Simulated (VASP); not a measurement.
# InGa3N4 (Pm) in VASP: further runs

The runs below take InGa3N4 through phonons, dielectric tensor, with PBEsol.

Everything below comes from runs of VASP 6.6.1. Logs are shortened: lines on timing, memory, paths and dates and some standing lists are left out, and cuts for length are marked.

## (1) Starting point

The structure is monoclinic, space group Pm (No. 6). Conventional cell: a = 5.320 Å, b = 3.259 Å, c = 5.684 Å, α = 90.00°, β = 90.13°, γ = 90.00°. Around In (site symmetry m) lie 4 N at 2.09 to 2.15 Å. Ga (site symmetry m) has 4 N at 1.90 to 1.98 Å as nearest neighbours. Ga (site symmetry m) has 4 N at 1.92 to 1.99 Å as nearest neighbours. Ga (site symmetry m) has 4 N at 1.96 to 1.99 Å as nearest neighbours. N (site symmetry m) has 3 Ga at 1.98 Å and 1 In at 2.15 Å as nearest neighbours. N (site symmetry m) has 4 Ga at 1.98 to 1.99 Å as nearest neighbours. N (site symmetry m) is surrounded by 2 Ga at 1.90 to 1.92 Å and 2 In at 2.09 Å. N (site symmetry m) is surrounded by 3 Ga at 1.95 to 1.96 Å and 1 In at 2.12 Å.

The cell was built by a generator and needn't be a form met in nature.

## (2) Phonons, PBEsol

Contents of POSCAR:

```
InGa3N4
1.0
   -3.2586584149      0.0000000000      0.0000000000
    0.0000000000      0.0059280451     -5.3195900703
    0.0000000000     -5.6842712406      0.0063501340
  In              Ga              N
     1     3     4
Direct
     0.5000000000000000    0.9999169117489046    0.1645271998397106
     0.0000000000000000    0.0029666359320402    0.6664466796004476
     0.0000000000000000    0.4988074001231340    0.3396613885211437
     0.5000000000000000    0.5007533471503294    0.8273793504746578
     0.5000000000000000    0.5957185980641171    0.1647706479346098
     0.0000000000000000    0.6309863120503607    0.6678251708812226
     0.0000000000000000    0.1381732800541045    0.3567411491034491
     0.5000000000000000    0.1326775148770025    0.8126484136447516
```

Contents of INCAR.step1:

```
SYSTEM = InGa3N4
  PREC = Accurate
  ENCUT = 600
  EDIFF = 1E-8
  ISMEAR = 0
  SIGMA = 0.03
  LREAL = .FALSE.
  LASPH = .TRUE.
  NELM = 80
  ALGO = Normal
  ISIF = 3
  LWAVE = .FALSE.
  LCHARG = .FALSE.
  GGA = PS
  KPAR = 4
  IBRION = 2
  NSW = 40
  EDIFFG = -0.002
```

Contents of INCAR.step2:

```
SYSTEM = InGa3N4
  PREC = Accurate
  ENCUT = 600
  EDIFF = 1E-8
  ISMEAR = 0
  SIGMA = 0.03
  LREAL = .FALSE.
  LASPH = .TRUE.
  NELM = 80
  ALGO = Normal
  ISIF = 2
  LWAVE = .FALSE.
  LCHARG = .FALSE.
  GGA = PS
  KPAR = 4
  IBRION = 6
  NFREE = 2
  POTIM = 0.015
  NSW = 1
```

Contents of KPOINTS:

```
Automatic mesh
0
G
  6 4 4
  0 0 0
```

Potentials or basis: VASP PAW PBE potentials, release 64 (In_d, Ga_d, N).

Command:

```
cat potpaw_PBE.64/In_d/POTCAR potpaw_PBE.64/Ga_d/POTCAR potpaw_PBE.64/N/POTCAR > POTCAR
cp INCAR.step1 INCAR
mpirun -np 4 vasp_std > vasp.out
cp CONTCAR POSCAR
cp INCAR.step2 INCAR
mpirun -np 4 vasp_std > vasp.out
```

OUTCAR:

```text
SYSTEM = InGa3N4
   PREC = Accurate
   ENCUT = 600
   EDIFF = 1E-8
   ISMEAR = 0
   LREAL = .FALSE.
   LASPH = .TRUE.
   NELM = 80
   ISIF = 2
   GGA = PS
   IBRION = 6
   NFREE = 2
   POTIM = 0.015
   NSW = 1

 ion  position               nearest neighbor table
   1  0.500  1.000  0.165-   7 2.09   7 2.09   8 2.12   5 2.15   2 3.27   2 3.27   3 3.27   3 3.27
                             4 3.27   3 3.28   3 3.28   4 3.28   2 3.29   2 3.29
   2  0.000  0.003  0.666-   7 1.90   8 1.95   8 1.95   6 1.98   1 3.27   1 3.27   1 3.29   1 3.29

   3  0.000  0.499  0.340-   7 1.92   5 1.98   5 1.98   6 1.99   1 3.27   1 3.27   1 3.28   1 3.28

   4  0.500  0.501  0.827-   8 1.96   5 1.98   6 1.99   6 1.99   1 3.27   1 3.28
   5  0.500  0.596  0.165-   3 1.98   3 1.98   4 1.98   1 2.15
   6  0.000  0.631  0.668-   2 1.98   4 1.99   4 1.99   3 1.99
   7  0.000  0.138  0.357-   2 1.90   3 1.92   1 2.09   1 2.09
   8  0.500  0.133  0.813-   2 1.95   2 1.95   4 1.96   1 2.12

  LATTYP: Found a simple monoclinic cell.
 ALAT       =     5.3189738674
 B/A-ratio  =     0.6127455519
 C/A-ratio  =     1.0685300010
 COS(beta)  =    -0.0021060014

  Lattice vectors:

 A1 = (   0.0000000000,   0.0055933562,  -5.3189709265)
 A2 = (   3.2591775777,   0.0000000000,   0.0000000000)
 A3 = (   0.0000000000,  -5.6834799924,   0.0059927614)

Analysis of symmetry for initial positions (statically):
=====================================================================
 Subroutine PRICEL returns:
 Original cell was already a primitive cell.

 Routine SETGRP: Setting up the symmetry group for a
 simple monoclinic supercell.

 Subroutine GETGRP returns: Found  2 space group operations
 (whereof  2 operations were pure point group operations)
 out of a pool of  4 trial point group operations.

The static configuration has the point symmetry C_1h.

Analysis of symmetry for dynamics (positions and initial velocities):
=====================================================================
 Subroutine PRICEL returns:
 Original cell was already a primitive cell.

 Routine SETGRP: Setting up the symmetry group for a
 simple monoclinic supercell.

 Subroutine GETGRP returns: Found  2 space group operations
 (whereof  2 operations were pure point group operations)
 out of a pool of  4 trial point group operations.

The dynamic configuration has the point symmetry C_1h.

 Subroutine INISYM returns: Found  2 space group operations
 (whereof  2 operations are pure point group operations),
 and found     1 'primitive' translations

----------------------------------------------------------------------------------------

                                     Primitive cell

  volume of cell :      98.5257

  direct lattice vectors                    reciprocal lattice vectors
    -3.259177578  0.000000000  0.000000000    -0.306825871  0.000000000  0.000000000
     0.000000000  0.005593356 -5.318970926     0.000000000 -0.000198237 -0.188006500
     0.000000000 -5.683479992  0.005992761     0.000000000 -0.175948734 -0.000185025

  length of vectors
     3.259177578  5.318973867  5.683483152     0.306825871  0.188006605  0.175948831

  position of ions in fractional coordinates (direct lattice)
     0.500000000  0.999898160  0.164529743
     0.000000000  0.003019276  0.666489854
     0.000000000  0.498775461  0.339652402
     0.500000000  0.500768930  0.827381249
     0.500000000  0.595703043  0.164777956
     0.000000000  0.631016064  0.667898237
     0.000000000  0.138143183  0.356702170
     0.500000000  0.132675883  0.812568389

  ion indices of the primitive-cell ions
[... 110 lines left out ...]
   LEPSILON=     F    determine dielectric tensor
   LRPA    =     F    only Hartree local field effects (RPA)
 finite differences with symmetry
 non-spin polarized calculation
 Gauss-broadening in eV      SIGMA  =   0.03
  energy-cutoff  :      600.00
  volume of cell :       98.53
 maximum number of plane-waves:      3319
 NGX is ok and might be reduce to    28
   NGX = 13   NGY = 21   NGZ = 23

--------------------------------------- Ionic step        1  -------------------------------------------

 number of electron      72.0000010 magnetization

 Free energy of the ion-electron system (eV)
  ---------------------------------------------------
  ext. energy  EPLUGINS =         0.00000000
  ---------------------------------------------------
  free energy    TOTEN  =       -50.64399312 eV

  energy without entropy =      -50.64399312  energy(sigma->0) =      -50.64399312

------------------------ aborting loop because EDIFF is reached ----------------------------------------

  FORCE on cell =-STRESS in cart. coord.  units (eV):
  Direction    XX          YY          ZZ          XY          YZ          ZX
  --------------------------------------------------------------------------------------
  -------------------------------------------------------------------------------------
  Total        0.0004285     -0.0018459      0.0004091      0.0000000     -0.0001456      0.0000000
  in kB        0.0069674     -0.0300164      0.0066521      0.0000000     -0.0023678      0.0000000
  external PRESSURE =      -0.0054656 kB  Pullay stress =       0.0000000 kB
[... 107 lines left out ...]
  FREE ENERGIE OF THE ION-ELECTRON SYSTEM (eV)
  ---------------------------------------------------
  free  energy   TOTEN  =       -50.6425021573 eV

  energy  without entropy=      -50.6425021573  energy(sigma->0) =      -50.64250216

[... ionic steps 4 to 46 ...]

--------------------------------------- Ionic step       47  -------------------------------------------

 number of electron      72.0000010 magnetization

------------------------ aborting loop because EDIFF is reached ----------------------------------------
[... 79 lines left out ...]
--------------------------------------- Ionic step       49  -------------------------------------------

 number of electron      72.0000009 magnetization

 Free energy of the ion-electron system (eV)
  ---------------------------------------------------
  ext. energy  EPLUGINS =         0.00000000
  ---------------------------------------------------
  free energy    TOTEN  =       -50.64214010 eV

  energy without entropy =      -50.64214010  energy(sigma->0) =      -50.64214010

 E-fermi :   6.0214     XC(G=0): -11.6743

 val. band max:        5.8190979157   @ k =   0.0000   0.0000   0.0000
 cond. band min:       6.7793853215   @ k =   0.0000   0.0000   0.0000
 fundamental gap:      0.9602874058
 Fermi energy:         6.0214258253

 k-point     1 :       0.0000    0.0000    0.0000
  band No.  band energies     occupation
      1      -9.9784      2.00000
      2      -9.3510      2.00000
      3      -9.3439      2.00000
      4      -9.1144      2.00000
      5      -7.7808      2.00000
      6      -7.7771      2.00000
[... 1093 lines left out ...]
     42      13.0046      0.00000
     43      13.2999      0.00000

 [... further k-points ...]

------------------------ aborting loop because EDIFF is reached ----------------------------------------

  FORCE on cell =-STRESS in cart. coord.  units (eV):
  Direction    XX          YY          ZZ          XY          YZ          ZX
  --------------------------------------------------------------------------------------
  -------------------------------------------------------------------------------------
  Total       -0.0793096     -0.0875926      0.1473385      0.0000000      0.0143666      0.0000000
  in kB       -1.2896939     -1.4243880      2.3959473      0.0000000      0.2336226      0.0000000
  external PRESSURE =      -0.1060449 kB  Pullay stress =       0.0000000 kB
[... 23 lines left out ...]
  FREE ENERGIE OF THE ION-ELECTRON SYSTEM (eV)
  ---------------------------------------------------
  free  energy   TOTEN  =       -50.6421401016 eV

  energy  without entropy=      -50.6421401016  energy(sigma->0) =      -50.64214010

 INTERNAL STRAIN TENSORS FROM DISPLACED ATOMS
 ============================================

 INTERNAL STRAIN TENSOR FOR ION    1 for displacements in x,y,z  (eV/Angst):
          X           Y           Z          XY          YZ          ZX
  --------------------------------------------------------------------------------
  x     0.00000     0.00000     0.00000   -12.96233     0.00000    -8.51418
  y   -13.87157     9.75549    -0.83987     0.00000    -9.18691     0.00000
  z    -9.01921    -8.77247    12.66999     0.00000    -0.92038     0.00000

 INTERNAL STRAIN TENSOR FOR ION    8 for displacements in x,y,z  (eV/Angst):
          X           Y           Z          XY          YZ          ZX
  --------------------------------------------------------------------------------
  x     0.00000     0.00000     0.00000    10.48825     0.00000     4.86679
  y     9.62622   -11.04283    -0.95945     0.00000     5.13069     0.00000
  z     5.34681     5.69876    -9.24965     0.00000    -0.91396     0.00000

 Eigenvectors and eigenvalues of the dynamical matrix
 ----------------------------------------------------

   1 f  =   20.569308 THz   129.240772 2PiTHz  686.118252 cm-1    85.067783 meV
             X         Y         Z           dx          dy          dz
     -1.629589 -0.929509 -5.317443    -0.000000   -0.006857    0.072451
      0.000000 -3.787965 -0.012065    -0.000000    0.139301   -0.101770
      0.000000 -1.927618 -2.650937    -0.000000    0.038056   -0.070760
     -1.629589 -4.699604 -2.658617    -0.000000   -0.032514   -0.000447
     -1.629589 -0.933180 -3.167540     0.000000   -0.034269   -0.211011
      0.000000 -3.792457 -3.352354     0.000000    0.063391   -0.048901
      0.000000 -2.026537 -0.732642     0.000000   -0.762833    0.364520
     -1.629589 -4.617474 -0.700830     0.000000    0.430234    0.073686
[... 243 lines left out ...]
  24 f/i=    0.005578 THz     0.035045 2PiTHz    0.186049 cm-1     0.023067 meV
             X         Y         Z           dx          dy          dz
     -1.629589 -0.929509 -5.317443     0.548644    0.000000   -0.000000
      0.000000 -3.787965 -0.012065     0.429112    0.000000   -0.000000
      0.000000 -1.927618 -2.650937     0.428671    0.000000   -0.000000
     -1.629589 -4.699604 -2.658617     0.428629    0.000000   -0.000000
     -1.629589 -0.933180 -3.167540     0.192024    0.000000   -0.000000
      0.000000 -3.792457 -3.352354     0.192030    0.000000   -0.000000
      0.000000 -2.026537 -0.732642     0.191603    0.000000   -0.000000
     -1.629589 -4.617474 -0.700830     0.192122    0.000000   -0.000000

 ELASTIC MODULI CONTR FROM IONIC RELAXATION (kBar)
 Direction    XX          YY          ZZ          XY          YZ          ZX
 --------------------------------------------------------------------------------
 XX        -615.1554    230.0930    319.9385      0.0000   -116.8411     -0.0000
 YY         230.0930   -637.7846    350.4173     -0.0000    106.5395      0.0000
 ZZ         319.9385    350.4173   -692.3525      0.0000     -5.1492      0.0000
 XY           0.0000     -0.0000      0.0000   -482.1133     -0.0000   -116.8089
 YZ        -116.8411    106.5395     -5.1492     -0.0000   -199.7840     -0.0000
 ZX          -0.0000      0.0000      0.0000   -116.8089     -0.0000   -178.1520
 --------------------------------------------------------------------------------
```

Run time: 42 min. Hardware: 4 MPI ranks of Intel Xeon Platinum 8488C (Sapphire Rapids), shared host; peak memory 0.5 GiB.

Results:

```
Highest phonon frequency at Γ, LO-TO splitting left out : 686 cm⁻¹
```

Phonon frequencies in cm⁻¹ (negative: imaginary):
| q point | frequencies |
| --- | --- |
| (0.000, 0.000, 0.000) | 0 0 0 103 119 129 154 174 209 273 285 305 488 492 500 513 528 542 550 571 607 611 654 686 |

Caveat: the PAW data sets were made with another functional, which shifts forces and pressure a little.

[end of part 1 of 2]
